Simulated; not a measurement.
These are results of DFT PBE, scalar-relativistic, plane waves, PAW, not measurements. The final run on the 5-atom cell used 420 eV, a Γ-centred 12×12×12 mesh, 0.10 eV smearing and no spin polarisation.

Formation energies are uncorrected and count from the elements' standard states at the same level.

Task: Find a candidate trigonal metal that holds As and 1 more element, with a formation energy near −0.06 eV/atom and a density near 6.34 g/cm³, in a cell of 5 atoms.

Result: Sn3As2, space group R-3m (No. 166). Sn on a site of symmetry 3m has 3 As at 2.83 Å and 3 Sn at 3.32 Å; Sn on a site of symmetry -3m is surrounded by 6 As at 2.99 Å; As is surrounded by 6 Sn at 2.83–2.99 Å.

```
CELL_PARAMETERS angstrom
2.09155 1.20756 8.74370
-2.09155 1.20756 8.74370
0.00000 -2.41511 8.74370
ATOMIC_POSITIONS crystal
Sn 0.79005 0.79005 0.79005
Sn 0.00000 0.00000 0.00000
Sn 0.20995 0.20995 0.20995
As 0.59918 0.59918 0.59918
As 0.40082 0.40082 0.40082
```

* Volume per atom: 26.50 Å³
* Density: 6.34 g/cm³
* Formation energy: −0.06 eV/atom
* Gap on the 12×12×12 mesh of the 5-atom cell: 0 eV (a metal)

The cell was found from a structure generator's guess, not taken from experiment. The answer needn't be unique; the calculation gave this one.

The reference form of As is held partly by dispersion forces, which this level lacks. A later test with randomly moved atoms came back to the same energy, though modes that don't fit the test's cell weren't probed.

Of two of the runs behind this (PBE cell relaxation; inputs of 5 atoms), the shorter needed 23 s of wall time and the longer 2.4 min, on one thread of Intel Xeon 6975P-C (Granite Rapids). Launch command: `dft run input.yaml --threads 1 --pin off --max-ram 2560MiB --backend cpu --events-out ev --progress --plain --runs-dir out`. The hosts were shared, so the times are rough. The program was a development build.
